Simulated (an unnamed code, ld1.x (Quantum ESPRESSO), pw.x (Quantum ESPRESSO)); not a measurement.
Equation-of-state test of one ultrasoft potential (aluminium (Al))

Al (Z = 13), ultrasoft, made with ld1.x (Quantum ESPRESSO) 7.5 (LDA (PW92), scalar-relativistic). Core [Ne], reference 3s2 3p0 (charge +1). Waves: 3s (bound): rcut 1.65, rcutus 1.85 bohr; 3s channel at 2.15 Ry: rcut 1.65, rcutus 1.85 bohr; 3p (bound, empty): rcut 1.30, rcutus 1.80 bohr; 3p channel at 0.55 Ry: rcut 1.30, rcutus 1.80 bohr; 3d channel at 0.45 Ry: rcut 1.15, rcutus 1.55 bohr. Local part: all-electron potential smoothed inside 1.45 bohr (lloc = -1). Core correction: none. Augmentation charge: PSQ, inside the norm-conserving radii.

Crystal test: sc Al in pw.x 7.5, no spin, 12³ k-points, Fermi–Dirac smearing 0.01 Ry, cutoffs 40/440 Ry. The reference is all-electron LAPW (unnamed code) with the same functional, mesh and smearing; V0 and B0 come from Birch–Murnaghan fits to the pressures at five volumes. Errors are pseudo minus all-electron; Δ is the rms difference of the E(V) curves that follow from these fits, minima aligned, over ±6 % about the mean V0. Mesh and smearing are coarse, so the numbers serve the comparison and aren't converged zero-temperature values; the lattice is a test structure that the element need not adopt.

```
V (Å³/atom)  P all-electron (GPa)  P pseudo (GPa)
     18.267                  3.82            2.14
     18.747                  1.93            0.35
     19.228                  0.27           -1.23
     19.709                 -1.18           -2.62
     20.189                 -2.45           -3.84
```

All-electron: a0 = 2.683 Å (V0 = 19.31 Å³/atom), B0 = 60.7 GPa.

Pseudopotential: mean pressure error (GPa): -1.52; a0 (Å): 2.661; a0 error (%): -0.81; B0 error (%): +5.6; Δ (meV/atom): 6.4. This is a poor potential for the solid.

Question: At the middle volume, how do free energy and pressure move when the wave cutoff is lowered (ecutrho held at 440 Ry)?

Answer:

| cutoff (Ry) | shift of F (meV/atom) | shift of P (GPa) |
| --- | --- | --- |
| 18 | +31.3 | -0.80 |
| 24 | +9.4 | -0.29 |
| 32 | +1.7 | -0.07 |

The run at the middle volume (84 k-points, 15 iterations) took about 9.1 s on one core of a shared host (Intel(R) Xeon(R) Platinum 8488C, 96 threads, 744 GiB, load 126).
